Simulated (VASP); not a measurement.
Wanted: the native input for a VASP 6.6.1 run.

| Property | Result |
| --- | --- |
| Task | single point |
| Functional | PBE |
| Potentials or basis | VASP PAW PBE potentials, release 64 (Ti_sv, S) |
| Cutoff | 520 eV |
| k mesh | 6 × 6 × 6 |
| Occupations | gaussian, width 0.05 eV |
| Spin | collinear spin, ferromagnetic start |
| Starting moments | [1.0, 0.0] μB |
| Hubbard terms | Ti d U = 2 eV |
| Further INCAR settings | ALGO = Normal; EDIFF = 1e-06 |

The structure of TiS lies in POSCAR:

```
TiS
1.0
    0.0000000000      2.9609647500      2.9609647500
    2.9609647500      0.0000000000      2.9609647500
    2.9609647500      2.9609647500      0.0000000000
Ti S
1 1
Direct
    0.0000000000      0.0000000000      0.0000000000
    0.2500000000      0.2500000000      0.2500000000
```

The cell comes from a database or a generator and needn't be the stable form of this composition.

These files were run (other wordings do the same):

INCAR

```
SYSTEM = TiS
PREC = Accurate
ENCUT = 520
EDIFF = 1E-6
ISMEAR = 0
SIGMA = 0.05
LREAL = .FALSE.
LASPH = .TRUE.
NELM = 60
ALGO = Normal
ISIF = 2
LWAVE = .FALSE.
LCHARG = .TRUE.
ISPIN = 2
MAGMOM = 1 0
LORBIT = 11
LMAXMIX = 4
LDAU = .TRUE.
LDAUTYPE = 2
LDAUL = 2 -1
LDAUU = 2 0
LDAUJ = 0 0
LDAUPRINT = 1
GGA = PE
LELF = .TRUE.
LVHAR = .TRUE.
```

KPOINTS

```
regular mesh
0
G
  6 6 6
  0 0 0
```

Potentials or basis: VASP PAW PBE potentials, release 64 (Ti_sv, S).

The run is started by

```console
$ cat potpaw_PBE.64/Ti_sv/POTCAR potpaw_PBE.64/S/POTCAR > POTCAR
$ mpirun -np 1 vasp_std > vasp.out
```

Results of the run:

| Item | Value |
| --- | --- |
| Pressure | -3.7 GPa |
| Band gap on the k mesh | none (metal or under the smearing width) |
| Net moment | 2.00 μB per cell |
| Site moments | Ti +1.64; S -0.06 μB |
| Valence electrons inside the program's atomic spheres | Ti 10.14; S 3.75 |

Run time: 20 s on 1 thread of Intel(R) Xeon(R) Platinum 8488C (Sapphire Rapids), with other jobs on the host, peak memory 0.2 GiB.
